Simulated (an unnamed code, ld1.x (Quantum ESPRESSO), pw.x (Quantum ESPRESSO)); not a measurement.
**From atom to crystal: PAW potential for niobium (Nb)**

- Element: niobium
- Generator: ld1.x (Quantum ESPRESSO) 7.5
- Type: PAW
- Functional: PBEsol
- Relativity: scalar-relativistic
- Frozen core: [Ar] 3d10
- Valence charge: 13
- Reference configuration: 4s2 4p6 4d4 5s0 5p1
- Partial waves: 4s (bound): rcut 1.50, rcutus 1.65 bohr; 5s (bound, empty): rcut 1.50, rcutus 1.65 bohr; 4p (bound): rcut 1.75, rcutus 1.85 bohr; 5p (bound): rcut 1.75, rcutus 1.85 bohr; 4d (bound): rcut 2.05, rcutus 2.55 bohr; 4d channel at 1.75 Ry: rcut 2.05, rcutus 2.55 bohr
- Local potential: all-electron potential smoothed inside 2.50 bohr (lloc = -1)
- Core correction: a·sin(br)/r model core, default radius (core density twice the valence density)
- Augmentation charge: BESSEL, radius 1.65 bohr

Atomic tests: cutoffs needed: 25 Ry and 45 Ry (the cutoffs (Ry, on a coarse ladder) from which the occupation-weighted sum of valence levels, in a spherical-Bessel basis at the reference potential, stays within 10 and 1 mRy of its value at 400 Ry); ghost test: no extra level below or beside the all-electron valence levels (s, p, d, f tested) (spherical-Bessel basis up to 400 Ry, 20 bohr box); largest excitation error: +6.3 meV (all-electron minus pseudo) for 4s2 4p6 4d2 5s0 5p0, out of 7 test configurations.

Crystal test: bcc Nb in pw.x 7.5, no spin, 14³ k-points, Fermi–Dirac smearing 0.01 Ry, cutoffs 55/440 Ry. The lattice is a test structure that the element need not adopt, and mesh and smearing are coarse.

pw.x input:

```
&control
  calculation='scf', prefix='x', pseudo_dir='./', outdir='./tmp', tstress=.true., disk_io='none'
/
&system
  ibrav=0, nat=1, ntyp=1, ecutwfc=55, ecutrho=440, nbnd=14,
  occupations='smearing', smearing='fd', degauss=0.01
/
&electrons
  conv_thr=1e-09, mixing_beta=0.4, electron_maxstep=70
/
ATOMIC_SPECIES
Nb 1.0 Nb.UPF
CELL_PARAMETERS angstrom
  -1.63758667 1.63758667 1.63758667
  1.63758667 -1.63758667 1.63758667
  1.63758667 1.63758667 -1.63758667
ATOMIC_POSITIONS crystal
Nb 0.0000 0.0000 0.0000
K_POINTS automatic
14 14 14 0 0 0
```

```bash
pw.x < Nb.scf.in > Nb.scf.out
```

Task: How does the run end?

Result: It converges; the pressure is 1.15 GPa against -0.00 GPa from all-electron LAPW.  The log shows:

```
     Exchange-correlation= SLA  PW   PSX  PSC
     number of k points=   104  Fermi-Dirac smearing, width (Ry)=  0.0100
     iteration #  1     ecut=    55.00 Ry     beta= 0.40
     total energy              =    -330.01790226 Ry
     estimated scf accuracy    <       0.13526253 Ry
     iteration #  2     ecut=    55.00 Ry     beta= 0.40
     total energy              =    -330.03005701 Ry
     estimated scf accuracy    <       0.01987970 Ry
     iteration #  3     ecut=    55.00 Ry     beta= 0.40
     total energy              =    -330.03590457 Ry
     estimated scf accuracy    <       0.00407211 Ry
     iteration #  4     ecut=    55.00 Ry     beta= 0.40
     total energy              =    -330.03624313 Ry
     estimated scf accuracy    <       0.00036416 Ry
     [... 3 iterations left out ...]
     iteration #  8     ecut=    55.00 Ry     beta= 0.40
     total energy              =    -330.03630650 Ry
     estimated scf accuracy    <       0.00000035 Ry
     iteration #  9     ecut=    55.00 Ry     beta= 0.40
     total energy              =    -330.03630651 Ry
     estimated scf accuracy    <          2.9E-09 Ry
     iteration # 10     ecut=    55.00 Ry     beta= 0.40
     total energy              =    -330.03630651 Ry
     estimated scf accuracy    <          1.2E-09 Ry
     iteration # 11     ecut=    55.00 Ry     beta= 0.40
     the Fermi energy is    17.7318 ev
!    total energy              =    -330.03630651 Ry
     estimated scf accuracy    <          7.0E-11 Ry
     smearing contrib. (-TS)   =      -0.00626458 Ry
     The total energy is F=E-TS. E is the sum of the following terms:
     one-electron contribution =     -11.47583266 Ry
     hartree contribution      =      17.84254797 Ry
     xc contribution           =     -31.54844236 Ry
     ewald contribution        =     -99.37187011 Ry
     one-center paw contrib.   =    -205.47644479 Ry
     convergence has been achieved in  11 iterations
          total   stress  (Ry/bohr**3)                   (kbar)     P=       11.49
     Message from routine punch:
     Nothing written, as per user request (disk_io='none')
```

One of the runs behind this took 2.4 s of wall time on one thread of Arm Neoverse V1. The machine was shared, so the time is rough.
